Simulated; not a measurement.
SiS2: stable or not

It was reached by relaxing an invented guess, and it needn't be the stable form of this composition.

All numbers below come from DFT PBE+D3(BJ), scalar-relativistic, plane waves, PAW. Cutoff 420 eV, Γ-centred 12×12×6 mesh (3-atom cell), Gaussian smearing of 0.02 eV, no spin polarisation.

```yaml
crystal:
  lattice:
    - [3.26812, 0.00000, 0.00000]
    - [-1.63406, 2.83028, 0.00000]
    - [0.00000, 0.00000, 5.75019]
  atoms:
    - { symbol: Si, position: [0.00000, 0.00000, 0.50000] }
    - { symbol: S, position: [0.33333, 0.66667, 0.73008] }
    - { symbol: S, position: [0.66667, 0.33333, 0.26992] }
```

Formation energies are uncorrected and refer to the elements' standard structures at the same level.

**Question.** These tests were run: energy against the elements; phonons on a 3×3×1 q mesh. What do they show?

**Answer.**

```tsv
test	result
energy against the elements	−0.645 eV/atom
phonons on a 3×3×1 q mesh	no imaginary mode on the mesh, but the interpolation dips to 11i cm⁻¹ between its points
```

It fails none of these tests outright. Whether a mixture of other phases lies lower isn't tested here. Undecided within the accuracy: phonons on a 3×3×1 q mesh.

The run for the phonons used a 12×12×6 k mesh.

Wall-clock times, where recorded: PBE+D3(BJ) single point (3 atoms), 1.2 s; PBE+D3(BJ) cell relaxation (3 atoms), 22 s; PBE+D3(BJ) phonon run, 5.8 min. They ran on one thread of Intel Xeon Platinum 8488C (Sapphire Rapids). Each time covers all that its run computed. The hosts were shared with other jobs. The program was a development build.
